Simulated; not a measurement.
The calculation used DFT PBE, scalar-relativistic, plane waves, PAW. Each cell gets a short relaxation within its symmetry: 420 eV, a coarse mesh through Γ, smearing of 0.2 eV, at most 16 steps to 0.08 eV/Å and 0.8 GPa. Magnetic atoms start with parallel moments. Energies are free energies per atom, good to about 0.1 eV/atom between metallic cells, end volumes are rough, and groups of ends are read at 0.1 Å.

Two unrelaxed guesses for Mn3B4:

Cell 1.

```
Mn B
1.0
     0.00000    3.41078    3.41078
     3.41078    0.00000    3.41078
     3.41078    3.41078    0.00000
Mn B
3 4
Cartesian
  0.0000 0.0000 0.0000
  5.1162 5.1162 5.1162
  1.7054 1.7054 1.7054
  3.9089 3.9089 3.9089
  2.9127 2.9127 3.9089
  2.9127 3.9089 2.9127
  3.9089 2.9127 2.9127
```

Cell 2.

```
Mn B
1.0
     0.00000    3.24761    3.24761
     3.24761    0.00000    3.24761
     3.24761    3.24761    0.00000
Mn B
3 4
Cartesian
  3.2476 3.2476 3.2476
  4.8714 4.8714 4.8714
  1.6238 1.6238 1.6238
  0.4295 0.4295 0.4295
  2.8181 2.8181 0.4295
  2.8181 0.4295 2.8181
  0.4295 2.8181 2.8181
```

Q: Which is lower as given, and which after relaxing?

A: As given, cell 1 is lower by 1.83 eV/atom. Relaxed, both fall into the same structure. Cell 1 goes from F-43m at 11.3 Å³/atom to F-43m at 10.6 Å³/atom and gains 0.89 eV/atom. Cell 2 goes from F-43m at 9.8 Å³/atom to F-43m at 10.6 Å³/atom and gains 2.72 eV/atom. The closest pair in cell 1 goes from B–B at 1.41 Å to B–B at 1.72 Å. The closest pair in cell 2 goes from B–B at 1.21 Å to B–B at 1.72 Å. At the end, in cell 1: Mn on its first site is surrounded by 12 B at 2.86 Å and 8 Mn at 2.89 Å; Mn on its second site is surrounded by 4 B at 1.84 Å and 4 Mn at 2.89 Å; B is surrounded by 3 B at 1.72 Å, 1 Mn at 1.84 Å, 3 Mn at 2.73 Å and 3 Mn at 2.86 Å; 1 more site not described. The lowest end among all the guesses of this search lies 0.88 eV/atom under the better of the two.

Other magnetic orders may lie lower.

Run times: of two of the runs behind this (PBE cell relaxation; inputs of 7 atoms), the shorter took 21 s of wall time and the longer 22 s, on one thread of Intel Xeon Gold 6455B (Sapphire Rapids). Launch command: `dft run input.yaml --threads 1 --pin off --max-ram 2560MiB --backend cpu --events-out ev --progress --plain --runs-dir out`. The hosts were shared, and the program was a development build.
